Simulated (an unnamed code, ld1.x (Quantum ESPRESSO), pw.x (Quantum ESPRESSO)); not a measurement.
# silicon (Si): does the PAW potential hold in the solid?

ld1.x (Quantum ESPRESSO) 7.5 input, shortened:

```
&input
   title='Si', zed=14., rel=1, dft='PBE', iswitch=3,
   config='[Ne] 3s2 3p2'
 /
 &inputp
   pseudotype=3, lpaw=.true., tm=.true., lloc=-2, rcloc=1.35,
   nlcc=.true., new_core_ps=.true.,
   which_augfun='PSQ', rmatch_augfun_nc=.true.
 /
4
3S  1  0   2.00   0.00  1.55  1.90  0.0
3S  1  0   0.00   3.15  1.55  1.90  0.0
3P  2  1   2.00   0.00  1.40  1.60  0.0
3P  2  1   0.00   2.75  1.40  1.60  0.0
 &test
   configts(1)='3s2 3p2'
 /
```

Atomic tests: cutoffs needed: 8 Ry and 18 Ry (the cutoffs (Ry, on a coarse ladder) from which the occupation-weighted sum of valence levels, in a spherical-Bessel basis at the reference potential, stays within 10 and 1 mRy of its value at 400 Ry); ghost test: no extra level below or beside the all-electron valence levels (s, p, d, f tested) (spherical-Bessel basis up to 400 Ry, 20 bohr box); largest excitation error: -56 meV (all-electron minus pseudo) for 3s1 3p0, out of 7 test configurations.

Crystal test: fcc Si in pw.x 7.5, no spin, 15³ k-points, Fermi–Dirac smearing 0.01 Ry, cutoffs 40/320 Ry. The reference is all-electron LAPW (unnamed code) with the same functional, mesh and smearing; V0 and B0 come from Birch–Murnaghan fits to the pressures at five volumes. Errors are pseudo minus all-electron; Δ is the rms difference of the E(V) curves that follow from these fits, minima aligned, over ±6 % about the mean V0. Mesh and smearing are coarse, so the numbers serve the comparison and aren't converged zero-temperature values; the lattice is a test structure that the element need not adopt.

```
V (Å³/atom)  P all-electron (GPa)  P pseudo (GPa)
     13.704                  5.12           11.97
     14.064                  2.56            8.82
     14.425                  0.32            6.05
     14.786                 -1.65            3.60
     15.146                 -3.38            1.44
```

All-electron: a0 = 3.869 Å (V0 = 14.48 Å³/atom), B0 = 82.7 GPa.

Pseudopotential: mean pressure error (GPa): +5.78. The pressure does not cross zero within the volumes sampled, so no fit is given. This is a poor potential for the solid.

At the middle volume, how do free energy and pressure move when the wave cutoff is lowered (ecutrho held at 320 Ry)?

```
cutoff (Ry)  shift of F (meV/atom)  shift of P (GPa)
         18                  +12.0             -0.38
         24                   +2.5             +0.03
         32                   +1.6             -0.01
```

Input at the middle volume:

```
&control
  calculation='scf', prefix='x', pseudo_dir='./', outdir='./tmp', tstress=.true., disk_io='low'
/
&system
  ibrav=0, nat=1, ntyp=1, ecutwfc=40, ecutrho=320, nbnd=9,
  occupations='smearing', smearing='fd', degauss=0.01
/
&electrons
  conv_thr=1e-09, mixing_beta=0.4, electron_maxstep=70
/
ATOMIC_SPECIES
Si 1.0 Si.UPF
CELL_PARAMETERS angstrom
  0.00000000 1.93209559 1.93209559
  1.93209559 0.00000000 1.93209559
  1.93209559 1.93209559 0.00000000
ATOMIC_POSITIONS crystal
Si 0.0000 0.0000 0.0000
K_POINTS automatic
15 15 15 0 0 0
```

```bash
pw.x < Si.scf.in > Si.scf.out
```

Lines of the output:

```
Message from routine setup:
     using ibrav=0 with symmetry is DISCOURAGED, use correct ibrav instead
     lattice parameter (alat)  =       5.1635  a.u.
     unit-cell volume          =      97.3447 (a.u.)^3
     number of electrons       =         4.00
     number of Kohn-Sham states=            9
     kinetic-energy cutoff     =      40.0000  Ry
     charge density cutoff     =     320.0000  Ry
     scf convergence threshold =      1.0E-09
     Exchange-correlation= SLA  PW   PBX  PBC
     number of k points=   120  Fermi-Dirac smearing, width (Ry)=  0.0100
     iteration #  1     ecut=    40.00 Ry     beta= 0.40
     total energy              =     -46.67452125 Ry
     estimated scf accuracy    <       0.00394339 Ry
     iteration #  2     ecut=    40.00 Ry     beta= 0.40
     total energy              =     -46.67407142 Ry
     estimated scf accuracy    <       0.00119140 Ry
     iteration #  3     ecut=    40.00 Ry     beta= 0.40
     total energy              =     -46.67412897 Ry
     estimated scf accuracy    <       0.00000421 Ry
     iteration #  4     ecut=    40.00 Ry     beta= 0.40
     total energy              =     -46.67412947 Ry
     estimated scf accuracy    <       0.00000002 Ry
     iteration #  5     ecut=    40.00 Ry     beta= 0.40
     the Fermi energy is    10.8755 ev
!    total energy              =     -46.67412947 Ry
     estimated scf accuracy    <          2.5E-10 Ry
     smearing contrib. (-TS)   =      -0.00199263 Ry
     The total energy is F=E-TS. E is the sum of the following terms:
     one-electron contribution =       5.10348959 Ry
     hartree contribution      =       0.03024111 Ry
     xc contribution           =      -9.64134781 Ry
     ewald contribution        =     -10.04589850 Ry
     one-center paw contrib.   =     -32.11862124 Ry
     convergence has been achieved in   5 iterations
          total   stress  (Ry/bohr**3)                   (kbar)     P=       60.52
```

The run at the middle volume (120 k-points, 5 iterations) took about 6 s on one core of a shared host (Neoverse-V1, 32 threads, 247 GiB, load 13).
